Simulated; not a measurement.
**Relaxing sodium (fcc)**

Level of theory: DFT, revPBE, plane waves (420 eV) with PAW, scalar-relativistic. The PAW files were generated under PBE, with cores re-solved for the functional.

k-point mesh 10×10×10, Fermi-Dirac smearing 0.1 eV, no spin polarisation. Cell and atoms relax.

Starting structure:

```yaml
crystal:
  lattice:
    - [0.0, 2.6615832179, 2.6615832179]
    - [2.6615832179, 0.0, 2.6615832179]
    - [2.6615832179, 2.6615832179, 0.0]
  atoms:
    - { symbol: Na, position: [0.0, 0.0, 0.0] }
hamiltonian:
  xc: revpbe
  pseudopotentials:
    kind: paw
    paw:
      Na: "pseudopotentials/Na.paw"
basis:
  ecutwfc: 420
  fft_grid_basis: typed
kpoints:
  mp_grid: { grid: [10, 10, 10], shift: [0, 0, 0] }
magnetization:
  spin_polarized: false
scf:
  occupations: { method: fermi_dirac, width: 0.1 }
relax:
  max_steps: 60
  f_tol: 0.01
  cell: {}
```

**Question.** What cell does the relaxation end in?

**Answer.** Fm-3m with a = 5.402 Å; 39.40 Å³ per atom against 37.71 at the start (4.5 %).

**Question.** How much energy does the relaxation gain?

**Answer.** 1.8 meV per atom.

Path of the relaxation (the plane waves are chosen anew near the end, which can shift the energy a little):

```
step  E − E(final) (meV/atom)  V (Å³/atom)  P (GPa)  max force (eV/Å)
   0                     1.83       37.709     0.34             0.000
   1                     1.21       38.027     0.28             0.000
   2                     0.01       39.402     0.01             0.000
   3                     0.00       39.402     0.01             0.000
```

Timing: the revPBE relaxation behind this took 2.3 s of wall time on 2 threads (processor not recorded). The program was a development build.
